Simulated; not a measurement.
Structure: a 12-atom cell of SrCa₃F₈ built on the fluorite structure (relaxed group Cmmm), at its r2SCAN minimum. The symmetry is Cmmm (No. 65, orthorhombic); conventional cell a = 7.812 Å, b = 11.076 Å, c = 3.909 Å, 14.09 Å³ an atom. Around Ca lie 8 F at 2.36–2.38 Å; around F lie 2 Ca at 2.34 Å and 2 Sr at 2.45 Å; around F lie 4 Ca at 2.38–2.41 Å; around Ca lie 8 F at 2.34–2.41 Å; around F lie 3 Ca at 2.36–2.38 Å and 1 Sr at 2.47 Å; around Sr lie 8 F at 2.45–2.47 Å.

```cif
data_structure
_symmetry_space_group_name_H-M 'P 1'
_symmetry_Int_Tables_number 1
_cell_length_a 6.7767
_cell_length_b 6.7767
_cell_length_c 3.9087
_cell_angle_alpha 90.000
_cell_angle_beta 90.000
_cell_angle_gamma 109.611
_cell_volume 169.09
loop_
_atom_site_label
_atom_site_type_symbol
_atom_site_fract_x
_atom_site_fract_y
_atom_site_fract_z
_atom_site_occupancy
Ca1 Ca 0.00000 0.00000 0.00000 1
F1 F 0.36678 0.63322 0.50000 1
F2 F 0.12317 0.87683 0.50000 1
Ca2 Ca 0.50000 0.00000 0.50000 1
F3 F 0.88650 0.63034 0.00000 1
F4 F 0.63034 0.88650 0.00000 1
Ca3 Ca 0.00000 0.50000 0.50000 1
F5 F 0.36966 0.11350 0.00000 1
F6 F 0.11350 0.36966 0.00000 1
Sr1 Sr 0.50000 0.50000 0.00000 1
F7 F 0.87683 0.12317 0.50000 1
F8 F 0.63322 0.36678 0.50000 1
```

The questions ask for values computed with an electronic-structure code on this geometry. No magnetic order and no zero-point or thermal motion; the cell was built from a prototype and may be hypothetical.

Given (4×4×6 mesh): The PBE gap is direct at Γ: 7.13 eV.

Question: Estimate the gap with PBE+SOC on 4×4×6.

Answer: With PBE+SOC the gap is 7.13 eV and direct, at Γ. The gap differs by 0.00 eV from PBE's.

Question: Estimate the gap with r2SCAN on 4×4×6.

Answer: r2SCAN gives a direct gap of 7.76 eV at Γ. The gap differs by +0.63 eV from PBE's.

Question: What does HSE06 give for the gap (2×2×4 mesh)?

Answer: The HSE06 gap is direct at Γ: 9.19 eV. The gap differs by +2.06 eV from PBE's.

Question: What does PBE0 give for the gap (2×2×4 mesh)?

Answer: With PBE0 the gap is 9.96 eV and direct, at Γ. The gap differs by +2.83 eV from PBE's.

Question: Relaxed again with PBEsol, is the cell stable at the zone centre, and where do its optical modes lie?

Answer: All optical modes at Γ are real, from 112 to 379 cm⁻¹ without the longitudinal term; this says nothing of other wave vectors. With the long-range field the highest mode reaches 445 cm⁻¹.

Question: What do these levels agree on?

Answer: r2SCAN covers 31 % of the step from PBE to HSE06. For gaps to 0.1 eV, spin-orbit coupling (up to 0.01 eV here) can be left out. All these functionals give a gap of the same kind, direct.

Only the levels marked +SOC include spin-orbit coupling.

The meshes of the hybrids are coarse, so their gaps aren't converged to the digits shown.

Cost: 9 timed runs behind this took 5.7 to 42 s of wall time each (median 12 s), on one NVIDIA H100 GPU, with 2 threads of AMD EPYC 7R13 (Zen 3). Of these: r2SCAN single point (12 atoms), 5.7 s; PBEsol relaxation (12 atoms), 6.9 s; PBE relaxation (12 atoms), 11 s; r2SCAN relaxation (12 atoms), 12 s; HSE06 single point (12 atoms), 25 s; PBEsol phonon run, 42 s. Each time covers all that its run computed. The hosts were shared with other jobs. The program was a development build.
